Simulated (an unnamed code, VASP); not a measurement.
# SiGe2 in two plane-wave programs

Aim: how closely do two programs agree when they are given the same cell, functional and k mesh? The cell is generated by rule, not measured, and may not be a known phase. The cell is taken from a series of runs on this material, whose earlier steps may have relaxed, scaled, displaced or heated it; both programs get it as it stands.

Program: the unnamed code. Level of theory: plane waves, with VASP 6.6.1 beside it; r2SCAN. Results are calculated unless marked as measured.

The structure was built from a prototype and need not be the compound's stable phase.

## 1. Set-up

The structure is tetragonal, space group I4_1/amd (No. 141). Conventional cell: a = 7.478 Å, b = 7.478 Å, c = 10.576 Å, α = 90.00°, β = 90.00°, γ = 90.00°. Nearest to Si lie 4 Ge at 2.28 to 2.31 Å. Ge has 2 Si at 2.28 to 2.31 Å nearest. Farther neighbours are not listed.

Coordinates:

```cif
data_structure
_symmetry_space_group_name_H-M 'P 1'
_symmetry_Int_Tables_number 1
_cell_length_a 7.4784
_cell_length_b 7.4784
_cell_length_c 7.4784
_cell_angle_alpha 90.000
_cell_angle_beta 60.000
_cell_angle_gamma 60.000
_cell_volume 295.74
loop_
_atom_site_label
_atom_site_type_symbol
_atom_site_fract_x
_atom_site_fract_y
_atom_site_fract_z
_atom_site_occupancy
Si1 Si 0.01002 0.49499 0.49499 1
Si2 Si 0.98998 0.00501 0.00501 1
Si3 Si 0.48998 0.25501 0.75501 1
Si4 Si 0.51002 0.74499 0.24499 1
Ge5 Ge 0.26009 0.11198 0.86995 1
Ge6 Ge 0.23991 0.63802 0.38005 1
Ge7 Ge 0.76009 0.11995 0.86198 1
Ge8 Ge 0.73991 0.63005 0.38802 1
Ge9 Ge 0.26009 0.62792 0.86995 1
Ge10 Ge 0.23991 0.12208 0.38005 1
Ge11 Ge 0.76009 0.11995 0.37792 1
Ge12 Ge 0.73991 0.63005 0.87208 1
```

## 2. VASP: single point, r2SCAN

A single point takes one fixed geometry, so differences don't come from the geometry; what else differs is listed under the comparison.

Lines of VASP's logs that name or quote its potential files are left out.

INCAR

```
SYSTEM = SiGe2
PREC = Accurate
ENCUT = 550
EDIFF = 1E-06
NELM = 120
ISMEAR = 1
SIGMA = 0.2
LREAL = .FALSE.
ALGO = Normal
METAGGA = R2SCAN
LASPH = .TRUE.
NBANDS = 79
LORBIT = 11
LWAVE = .FALSE.
LCHARG = .FALSE.
ISIF = 2
GGA_COMPAT = .FALSE.
LMIXTAU = .TRUE.
KPAR = 2
```

POSCAR

```
SiGe2
1.0
    5.2880224348      5.2880224348      0.0000000000
    5.2880224348      0.0000000000      5.2880224348
    5.2880224348      0.0000000000     -5.2880224348
Si Ge
4 8
Direct
    0.0100173854      0.4949913072      0.4949913072
    0.9899826144      0.0050086927      0.0050086927
    0.4899826144      0.2550086928      0.7550086927
    0.5100173854      0.7449913073      0.2449913072
    0.2600907179      0.1119843902      0.8699546410
    0.2399092819      0.6380156098      0.3800453590
    0.7600907179      0.1199546410      0.8619843902
    0.7399092819      0.6300453590      0.3880156098
    0.2600907179      0.6279248918      0.8699546410
    0.2399092819      0.1220751082      0.3800453590
    0.7600907179      0.1199546410      0.3779248918
    0.7399092819      0.6300453590      0.8720751082
```

KPOINTS

```
Automatic mesh
0
Gamma
8 8 8
0 0 0
```

Potentials, in the order of the species: Si and Ge_d (PBE family, release 64).

On the command line:

```bash
$ mpirun -np 2 vasp_std
```

Numbers of over 12 decimals in the logs are rounded to 6 here.

The log of the run:

```text
[banner, memory and clock lines left out]
running    2 mpi-ranks, on    1 nodes
 distrk:  each k-point on    1 cores,    2 groups
 distr:  one band on    1 cores,    1 groups

 POSCAR found type information on POSCAR SiGe
 POSCAR found :  2 types and      12 ions
|                                                                             |
|               ----> ADVICE to this user running VASP <----                  |
|                                                                             |
|     You enforced a specific xc type in the INCAR file but a different       |
|     [... a line on the potential file left out ...]
|     I HOPE YOU KNOW WHAT YOU ARE DOING!                                     |
|                                                                             |

 LDA part: xc-table for (None), standard interpolation
 POSCAR, INCAR and KPOINTS ok, starting setup
 FFT: planning ... GRIDC
 FFT: planning ... GRID_SOFT
 FFT: planning ... GRID
 WAVECAR not read
 entering main loop
       N       E                     dE             d eps       ncg     rms          rms(c)
DAV:   1     0.165279260151E+04    0.16528E+04   -0.59231E+04 11899   0.394E+03
DAV:   2     0.207933534348E+03   -0.14449E+04   -0.13833E+04  9322   0.119E+03
DAV:   3    -0.112519087000E+03   -0.32045E+03   -0.30578E+03  9746   0.267E+02
DAV:   4    -0.146405413689E+03   -0.33886E+02   -0.32435E+02 11012   0.935E+01
DAV:   5    -0.147860956134E+03   -0.14555E+01   -0.14366E+01 10423   0.202E+01    0.106E+01
DAV:   6    -0.139752038911E+03    0.81089E+01   -0.24348E+00 10427   0.126E+01    0.631E+00
DAV:   7    -0.128391108072E+03    0.11361E+02   -0.25969E+00 10085   0.789E+00    0.190E+00
DAV:   8    -0.132636534850E+03   -0.42454E+01   -0.20217E+00  9957   0.562E+00    0.715E-01
DAV:   9    -0.133721488659E+03   -0.10850E+01   -0.57411E-01 10290   0.260E+00    0.605E-01
DAV:  10    -0.134123226611E+03   -0.40174E+00   -0.16364E-01 10392   0.223E+00    0.330E-01
DAV:  11    -0.133024689537E+03    0.10985E+01   -0.80013E-01  9525   0.307E+00    0.172E-01
DAV:  12    -0.133708440131E+03   -0.68375E+00   -0.62206E-01  9413   0.237E+00    0.148E-01
DAV:  13    -0.133708773518E+03   -0.33339E-03   -0.30502E-02 11853   0.624E-01    0.132E-01
DAV:  14    -0.133710079242E+03   -0.13057E-02   -0.16192E-03 12148   0.147E-01    0.941E-02
DAV:  15    -0.133716752570E+03   -0.66733E-02   -0.35840E-03 10029   0.332E-01    0.473E-02
DAV:  16    -0.133712635085E+03    0.41175E-02   -0.46728E-03  9839   0.271E-01    0.360E-02
DAV:  17    -0.133715441335E+03   -0.28063E-02   -0.10213E-03  9875   0.143E-01    0.275E-02
DAV:  18    -0.133716839367E+03   -0.13980E-02   -0.63682E-04  9966   0.106E-01    0.118E-02
DAV:  19    -0.133716821664E+03    0.17704E-04   -0.24442E-04  9980   0.747E-02    0.130E-02
DAV:  20    -0.133716856535E+03   -0.34871E-04   -0.15330E-05  8428   0.174E-02    0.112E-02
DAV:  21    -0.133716887392E+03   -0.30857E-04   -0.33145E-06  7712   0.874E-03    0.936E-03
DAV:  22    -0.133716929273E+03   -0.41880E-04   -0.22186E-05  7473   0.209E-02    0.608E-03
DAV:  23    -0.133716944702E+03   -0.15429E-04   -0.43353E-06  7620   0.101E-02    0.491E-03
DAV:  24    -0.133716945375E+03   -0.67274E-06   -0.59870E-06  7747   0.107E-02
   1 F= -.13371695E+03 E0= -.13371504E+03  d E =-.570630E-02
```

OUTCAR, selected parts (step 2):

```text
ion  position               nearest neighbor table
   1  0.010  0.495  0.495-  10 2.28   6 2.28   8 2.31  12 2.31
   2  0.990  0.005  0.005-   7 2.28  11 2.28   9 2.31   5 2.31
   3  0.490  0.255  0.755-   9 2.28   5 2.28  11 2.31   7 2.31
   4  0.510  0.745  0.245-  12 2.28   8 2.28  10 2.31   6 2.31
   5  0.260  0.112  0.870-   3 2.28   2 2.31
   6  0.240  0.638  0.380-   1 2.28   4 2.31
   7  0.760  0.120  0.862-   2 2.28   3 2.31
   8  0.740  0.630  0.388-   4 2.28   1 2.31
   9  0.260  0.628  0.870-   3 2.28   2 2.31
  10  0.240  0.122  0.380-   1 2.28   4 2.31
  11  0.760  0.120  0.378-   2 2.28   3 2.31
  12  0.740  0.630  0.872-   4 2.28   1 2.31

  LATTYP: Found a face centered cubic cell.
 ALAT       =    10.5760448696

 Subroutine GETGRP returns: Found 16 space group operations
 (whereof  4 operations were pure point group operations)

The static configuration has the point symmetry C_2v.
 The point group associated with its full space group is D_4h.

 Found     59 irreducible k-points:

   k-points           NKPTS =     59   k-points in BZ     NKDIM =     59   number of bands    NBANDS=     79

   dimension x,y,z NGX =    60 NGY =   60 NGZ =   60
   dimension x,y,z NGXF=   120 NGYF=  120 NGZF=  120

   ENCUT  =  550.0 eV  40.42 Ry    6.36 a.u.  14.30 14.30 14.30*2*pi/ulx,y,z

   NELECT =     128.0000    total number of electrons

 k-points in reciprocal lattice and weights: Automatic mesh
   0.00000000  0.00000000  0.00000000       0.002
   0.12500000  0.00000000  0.00000000       0.004
   0.12500000  0.12500000  0.12500000       0.008
   0.25000000  0.00000000  0.00000000       0.004
   0.25000000  0.25000000  0.25000000       0.008
   0.37500000  0.00000000  0.00000000       0.004
   0.37500000  0.37500000  0.37500000       0.008
   0.50000000  0.00000000  0.00000000       0.002
   0.50000000  0.50000000  0.50000000       0.004
[...]
-0.25000000  0.25000000  0.25000000       0.008
   0.25000000  0.50000000  0.50000000       0.004

 average (electrostatic) potential at core
       1 -89.1439       2 -89.1439       3 -89.1439       4 -89.1439       5 -80.4282
       6 -80.4282       7 -80.4282       8 -80.4282       9 -80.4282      10 -80.4282
      11 -80.4282      12 -80.4282

 E-fermi :   4.1628

 k-point     1 :       0.0000    0.0000    0.0000
  band No.  band energies     occupation
    ...
     58       1.2385      2.00000
     59       2.4312      2.00000
     60       3.4805      2.00002
     61       3.4805      2.00002
     62       3.6016      2.00053
     63       4.3508     -0.03553
     64       5.0996     -0.00000
     65       5.0996     -0.00000
     66       5.1615     -0.00000
     67       5.6965     -0.00000
    ...

 k-point     2 :       0.1250    0.0000    0.0000
  band No.  band energies     occupation
    ...
     58       1.3948      2.00000
     59       2.5407      2.00000
     60       3.1695      2.00000
     61       3.3318      2.00000
     62       3.3318      2.00000
     63       4.6858     -0.00136
     64       4.6858     -0.00136
     65       4.7929     -0.00008
     66       5.1710     -0.00000
     67       5.3078     -0.00000
    ...

 k-point     3 :       0.1250    0.1250    0.1250
  band No.  band energies     occupation
    ...
     58       1.4248      2.00000
     59       2.6984      2.00000
     60       2.8261      2.00000
     61       3.3269      2.00000
     62       3.5336      2.00008
     63       4.6524     -0.00291
     64       4.7293     -0.00046
     65       4.7373     -0.00037
     66       5.1599     -0.00000
     67       5.3765     -0.00000
    ...

  Total       -0.1517358     -0.9251347     -0.1517358     -0.0000000      0.0000000      0.0000000
  in kB       -0.8220323     -5.0119381     -0.8220323     -0.0000000      0.0000000      0.0000000
  external PRESSURE =      -2.2186676 kB  Pullay stress =       0.0000000 kB

  energy-cutoff  :      550.00
  volume of cell :      295.74
      direct lattice vectors                 reciprocal lattice vectors
     5.288022435  5.288022435  0.000000000     0.000000000  0.189106611  0.000000000
     5.288022435  0.000000000  5.288022435     0.094553305 -0.094553305  0.094553305
     5.288022435  0.000000000 -5.288022435     0.094553305 -0.094553305 -0.094553305

 POSITION                                       TOTAL-FORCE (eV/Angst)
 -----------------------------------------------------------------------------------
      5.28802      0.05297      0.00000         0.000000      0.136149      0.000000
      5.28802      5.23505      0.00000         0.000000     -0.136149      0.000000
      7.93203      2.59104     -2.64401         0.000000     -0.136149      0.000000
      7.93203      2.69698      2.64401         0.000000      0.136149      0.000000
      6.56788      1.37537     -4.00816        -0.341034      0.390752     -0.341034
      6.65217      1.26865      1.36415         0.341034     -0.390752      0.341034
      9.21189      4.01938     -3.92387        -0.341034      0.390752      0.341034
      9.29619      3.91266      1.27986         0.341034     -0.390752     -0.341034
      9.29619      1.37537     -1.27986         0.341034      0.390752      0.341034
      3.92387      1.26865     -1.36415        -0.341034     -0.390752     -0.341034
      6.65217      4.01938     -1.36415         0.341034      0.390752     -0.341034
     11.85590      3.91266     -1.27986        -0.341034     -0.390752      0.341034
 -----------------------------------------------------------------------------------
    total drift:                               -0.000001      0.000001      0.000000

  FREE ENERGIE OF THE ION-ELECTRON SYSTEM (eV)
  ---------------------------------------------------
  free  energy   TOTEN  =      -133.7169453747 eV

  energy  without entropy=     -133.7112390723  energy(sigma->0) =     -133.71504327

 total charge
# of ion       s       p       d       tot
------------------------------------------
    1        0.781   0.877   0.000   1.658
    2        0.781   0.877   0.000   1.658
    3        0.781   0.877   0.000   1.658
    4        0.781   0.877   0.000   1.658
    5        1.182   1.118   9.995  12.295
    6        1.182   1.118   9.995  12.295
    7        1.182   1.118   9.995  12.295
    8        1.182   1.118   9.995  12.295
    9        1.182   1.118   9.995  12.295
   10        1.182   1.118   9.995  12.295
   11        1.182   1.118   9.995  12.295
   12        1.182   1.118   9.995  12.295
--------------------------------------------------
tot         12.580  12.450  79.962 104.992

[... 3 further parts left out ...]
```

The run ends at a pressure of -0.22 GPa, with forces up to 0.62 eV/Å.

(Continued in part 2 of 2.)

[Lines on the potential files, build, host, timing and source positions are cut from VASP's logs without a mark.]

[Logs are printed without paths, hosts, clocks, repeated set-up lines and the standing remarks that a program may print on its own settings, such as how far it seeks lower states.]

[Hosts, paths, dates, database ids (printed as entryN), source tags and the programs' standing remarks are cut or masked in the printed files.]

[VASP runs that did not converge can be left out without a line of their own.]
